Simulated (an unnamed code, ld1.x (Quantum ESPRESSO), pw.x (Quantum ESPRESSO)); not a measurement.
## B: does the TM potential hold in the solid?

ld1.x (Quantum ESPRESSO) 7.5 input, shortened:

```
&input
   title='B', zed=5., rel=1, dft='PW', iswitch=3,
   config='[He] 2s2 2p0.5 3d-2'
 /
 &inputp
   pseudotype=2, tm=.true., lloc=1,
   nlcc=.true., new_core_ps=.true., rcore=1.10
 /
3
2S  1  0   2.00   0.00  1.15  1.15  0.0
3D  3  2  -2.00   0.35  2.20  2.20  0.0
2P  2  1   0.50   0.00  2.50  2.50  0.0
 &test
   configts(1)='2s2 2p0.5'
 /
```

Atomic tests: cutoffs needed: 21 Ry and 60 Ry (the cutoffs (Ry, on a coarse ladder) from which the occupation-weighted sum of valence levels, in a spherical-Bessel basis at the reference potential, stays within 10 and 1 mRy of its value at 400 Ry); ghost test: no extra level below or beside the all-electron valence levels (s, d, p, f tested) (spherical-Bessel basis up to 400 Ry, 20 bohr box); largest excitation error: +83 meV (all-electron minus pseudo) for 2s1 2p0, out of 7 test configurations.

Crystal test: diamond B in pw.x 7.5, no spin, 11³ k-points, Fermi–Dirac smearing 0.01 Ry, cutoffs 75/300 Ry. The reference is all-electron LAPW (unnamed code) with the same functional, mesh and smearing; V0 and B0 come from Birch–Murnaghan fits to the pressures at five volumes. Errors are pseudo minus all-electron; Δ is the rms difference of the E(V) curves that follow from these fits, minima aligned, over ±6 % about the mean V0. Mesh and smearing are coarse, so the numbers serve the comparison and aren't converged zero-temperature values; the lattice is a test structure that the element need not adopt.

All-electron: a0 = 4.003 Å (V0 = 8.02 Å³/atom), B0 = 189.6 GPa.

Task: How far does the potential miss the all-electron equation of state?

Result: mean pressure error (GPa): +2.72; a0 (Å): 4.024; a0 error (%): +0.53; B0 error (%): -10.2; Δ (meV/atom): 5.0. The largest radius (2.50 bohr) exceeds half the bond length (1.64 bohr), so the spheres overlap, which is one possible source of error among others. This is a poor potential for the solid.

```json
{"V (Å³/atom)": "7.621", "P all-electron (GPa)": "10.51", "P pseudo (GPa)": "12.60"}
{"V (Å³/atom)": "7.821", "P all-electron (GPa)": "4.90", "P pseudo (GPa)": "7.38"}
{"V (Å³/atom)": "8.022", "P all-electron (GPa)": "-0.11", "P pseudo (GPa)": "2.68"}
{"V (Å³/atom)": "8.223", "P all-electron (GPa)": "-4.58", "P pseudo (GPa)": "-1.56"}
{"V (Å³/atom)": "8.423", "P all-electron (GPa)": "-8.58", "P pseudo (GPa)": "-5.39"}
```

Task: At the middle volume, how do free energy and pressure move when the wave cutoff is lowered (ecutrho kept at four times it)?

Result:

```
cutoff (Ry)  shift of F (meV/atom)  shift of P (GPa)
         34                  +27.0             +0.06
         45                  +18.2             -0.49
         60                   +4.6             -0.39
```

The run at the middle volume (56 k-points, 6 iterations) took about 5.2 s on one core of a shared host (Neoverse-V1, 32 threads, 247 GiB, load 16).
